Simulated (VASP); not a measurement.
# NaF: hybrid whose share of exact exchange follows its own dielectric constant

NaF, Fm-3m (no. 225), 2 atoms in the cell. Dielectric-dependent range-separated hybrid (full exchange at short range), share of exact exchange made self-consistent with the dielectric constant; PAW potentials Na_pv, F (PBE set).

Valence electrons counted for the screening: 8; Cycles of the dielectric constant: 3.

## Input

INCAR.step1:
```
SYSTEM = NaF
ALGO     = Normal         ! electronic algorithm
EDIFF    = 1E-8           ! SCF threshold, eV
ENCUT    = 450            ! plane-wave cutoff, eV
GGA      = PE             ! functional
GGA_COMPAT= .False.      
ISIF     = 2              ! what is computed and relaxed
ISMEAR   = 0              ! smearing method
KPAR     = 4            
LASPH    = .True.         ! aspherical terms in the spheres
LCALCEPS = .True.       
LCHARG   = .False.        ! write CHGCAR
LREAL    = .False.        ! projectors in reciprocal space
LWAVE    = .True.         ! write WAVECAR
NELM     = 150            ! most SCF steps
PREC     = Accurate       ! precision mode
SIGMA    = 0.02           ! smearing width, eV
```

INCAR.step2, as INCAR.step1 but for:
```
- EDIFF = 1E-8
+ AEXX = 0.5387
+ BEXX = 1.0
+ EDIFF = 1E-7
+ HFRCUT = -1
+ HFSCREEN = 1.772
+ ISTART = 1
+ LHFCALC = .True.
+ LMODELHF = .True.
+ NKRED = 2
+ PRECFOCK = Fast
```

INCAR.step3, as INCAR.step2 but for:
```
- AEXX = 0.5387
- HFSCREEN = 1.772
+ AEXX = 0.6167
+ HFSCREEN = 1.944
```

INCAR.step4 changes the same tags again: AEXX = 0.6202; HFSCREEN = 1.953.

INCAR.step5, as INCAR.step4 but for:
```
- AEXX = 0.6202
- EDIFF = 1E-7
- LCALCEPS = .True.
- LWAVE = .True.
- NKRED = 2
+ AEXX = 0.6203
+ EDIFF = 1E-6
+ LWAVE = .False.
```

KPOINTS:
```
k-points
0
Gamma
  4 4 4
```

KPOINTS_OPT:
```
path GXWKGLUWLK,UX
5
line-mode
reciprocal
 0.0000000000  0.0000000000  0.0000000000  G
 0.5000000000  0.0000000000  0.5000000000  X

 0.5000000000  0.0000000000  0.5000000000  X
 0.5000000000  0.2500000000  0.7500000000  W

 0.5000000000  0.2500000000  0.7500000000  W
 0.3750000000  0.3750000000  0.7500000000  K

 0.3750000000  0.3750000000  0.7500000000  K
 0.0000000000  0.0000000000  0.0000000000  G

 0.0000000000  0.0000000000  0.0000000000  G
 0.5000000000  0.5000000000  0.5000000000  L

 0.5000000000  0.5000000000  0.5000000000  L
 0.6250000000  0.2500000000  0.6250000000  U

 0.6250000000  0.2500000000  0.6250000000  U
 0.5000000000  0.2500000000  0.7500000000  W

 0.5000000000  0.2500000000  0.7500000000  W
 0.5000000000  0.5000000000  0.5000000000  L

 0.5000000000  0.5000000000  0.5000000000  L
 0.3750000000  0.3750000000  0.7500000000  K

 0.6250000000  0.2500000000  0.6250000000  U
 0.5000000000  0.0000000000  0.5000000000  X
```

POSCAR:
```
NaF
1.0
    0.0000000000      2.3200000000      2.3200000000
    2.3200000000      0.0000000000      2.3200000000
    2.3200000000      2.3200000000      0.0000000000
Na F
1 1
Direct
    0.0000000000      0.0000000000      0.0000000000
    0.5000000000      0.5000000000      0.5000000000
```

Commands (each step's output is kept before the next begins):
```
cat potpaw_PBE.64/Na_pv/POTCAR potpaw_PBE.64/F/POTCAR > POTCAR
cp INCAR.step1 INCAR
mpirun -np 4 vasp_std > vasp.out
cp INCAR.step2 INCAR
mpirun -np 4 vasp_std > vasp.out
cp INCAR.step3 INCAR
mpirun -np 4 vasp_std > vasp.out
cp INCAR.step4 INCAR
mpirun -np 4 vasp_std > vasp.out
cp INCAR.step5 INCAR
mpirun -np 4 vasp_std > vasp.out
```

## Result

- Gap, path and mesh (eV): 13.91
- Direct gap, path and mesh (eV): 13.91
- Share of exact exchange (from 1/ε∞): 0.620
- Screening parameter (1/Å): 1.95

Cycles:

| Step | Dielectric constant | Exact exchange at long range | Gap on the mesh (eV) |
|---|---|---|---|
| 0 | 1.86 | - | 6.28 |
| 1 | 1.62 | 0.539 | 13.26 |
| 2 | 1.61 | 0.617 | 14.10 |
| 3 | 1.61 | 0.620 | 14.13 |

Limits: Unscreened exchange converges slowly with the k mesh, and this mesh is modest; the dielectric constant comes from finite fields on this mesh and isn't converged with it; the cycles sample the exchange on half the mesh in each direction and the last run on all of it, so only the last gap is the result.

VASP 6.6.1 took 235 s on 4 cores (Intel Xeon Platinum 8375C @ 2.90GHz (Ice Lake)), a shared host.
